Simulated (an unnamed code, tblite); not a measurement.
# NaAgBr₂ with GFN1-xTB from a Python script

These are simulated results from tblite 0.8.0, not measurements. The cell was built from a prototype and was relaxed with r2SCAN in plane waves (unnamed code). It may be hypothetical. All runs are without spin polarisation.

The symmetry is R-3m (No. 166, trigonal); a = 4.177 Å, c = 20.069 Å in the conventional setting, 25.27 Å³ an atom. Around Na lie 6 Br at 2.96 Å; around Ag lie 6 Br at 2.91 Å; around Br lie 3 Ag at 2.91 Å and 3 Na at 2.96 Å.

tblite solves periodic systems at the zone centre alone, so the script builds a cluster of 3×3×1 conventional cells (108 atoms), which folds in a coarse mesh of k points.

The script, run.py:

```python
import json
from ase import Atoms
from ase.build import make_supercell
from ase.units import Bohr, GPa, Hartree
from tblite.interface import Calculator

atoms = Atoms(['Na', 'Ag', 'Br', 'Br'],
              cell=[[2.08836388, 1.20571745, 6.6896948], [-2.08836388, 1.20571745, 6.6896948], [0.0, -2.4114349, 6.6896948]],
              scaled_positions=[[1.0, 0.0, 0.0], [0.5, 0.5, 0.5], [0.247524308, 0.247524308, 0.247524308], [0.752475692, 0.752475692, 0.752475692]],
              pbc=True)
cluster = make_supercell(atoms, [[3, -3, 0], [0, 3, -3], [1, 1, 1]])
calc = Calculator('GFN1-xTB', cluster.numbers, cluster.positions / Bohr, lattice=cluster.cell[:] / Bohr, periodic=cluster.pbc)
calc.set('temperature', 0.02 / Hartree)
calc.set('max-iter', 150)
res = calc.singlepoint()
levels = res.get('orbital-energies') * Hartree
nv = round(res.get('orbital-occupations').sum() / 2)
cells = len(cluster) // len(atoms)
out = {'energy_per_cell': res.get('energy') * Hartree / cells, 'homo': levels[nv - 1], 'lumo': levels[nv],
       'stress': (-res.get('virial') * Hartree / cluster.get_volume() / GPa).tolist(), 'charges': res.get('charges')[:len(atoms)].tolist(), 'electrons': 2 * nv / cells}
json.dump(out, open('results.json', 'w'))
for key, value in out.items():
    print(key, value)
```

Command: `python run.py`.

What it printed:

```
------------------------------------------------------------
  cycle        total energy    energy error   density error
------------------------------------------------------------
      1     -320.1265737511  -3.1948447E+02   7.7443900E-01
      2     -323.4834586948  -3.3568849E+00   4.5737696E-01
      3     -324.3054572650  -8.2199857E-01   3.1606768E-01
      4     -326.4487844604  -2.1433272E+00   2.2565813E-02
      5     -326.5005103636  -5.1725903E-02   8.7003858E-03
      6     -326.5015759408  -1.0655773E-03   5.1218413E-03
      7     -326.5023420855  -7.6614467E-04   3.4042938E-04
      8     -326.5023518893  -9.8038232E-06   1.3276367E-04
      9     -326.5023526661  -7.7679141E-07   6.5510253E-06
------------------------------------------------------------

energy_per_cell -329.0585761578259
homo -8.70964384661508
lumo -6.306365211181721
stress [[-0.40470918725449645, -3.270067562862606e-05, -6.745483168600581e-07], [-3.270067562868479e-05, -0.4047469751677261, -9.320962438541474e-07], [-6.74548316801533e-07, -9.320962438322202e-07, -0.5780810695665348]]
charges [0.3736670712854408, 0.10824308356934886, -0.24095409348080696, -0.24095278956089494]
electrons 26.0
```

The cycle table is in hartree for the whole cluster, and the lines after it are in eV (the energy for one cell). The printed stress is in GPa and positive in compression, and the pressure is its mean diagonal.

GFN1-xTB gives a gap of 2.40 eV. On the same cell, plane-wave PBE (unnamed code, 8×8×8 k points and the special points) gives a gap of 2.16 eV and r2SCAN a gap of 2.81 eV; on shared hosts these took about 10 and 30 core-seconds on the 4-atom cell. Semilocal gaps usually lie below measured ones. xTB was fitted to molecules, so gaps, charges and pressures of solids can be far off, and the gap also depends on the size of the cluster.

The same script was run on cells scaled at fixed shape and fractional coordinates:

```csv
volume (Å³/atom),energy (meV/atom),"pressure (GPa, positive in compression)",gap (eV)
22.23,47.3,6.27,2.74
23.75,7.9,2.29,2.56
25.27,0.0,-0.46,2.40
26.78,14.1,-2.40,2.27
28.30,43.6,-3.76,2.15
```

A Birch-Murnaghan fit puts the minimum at 24.97 Å³/atom, 1.2 % below the given cell, with a bulk modulus of 40.7 GPa at fixed shape.

xTB was fitted mostly to molecules, and a small cluster samples few k points, so gaps, pressures and kinks along a curve can be far from a solid's.

The runs are scalar-relativistic, without spin-orbit coupling.
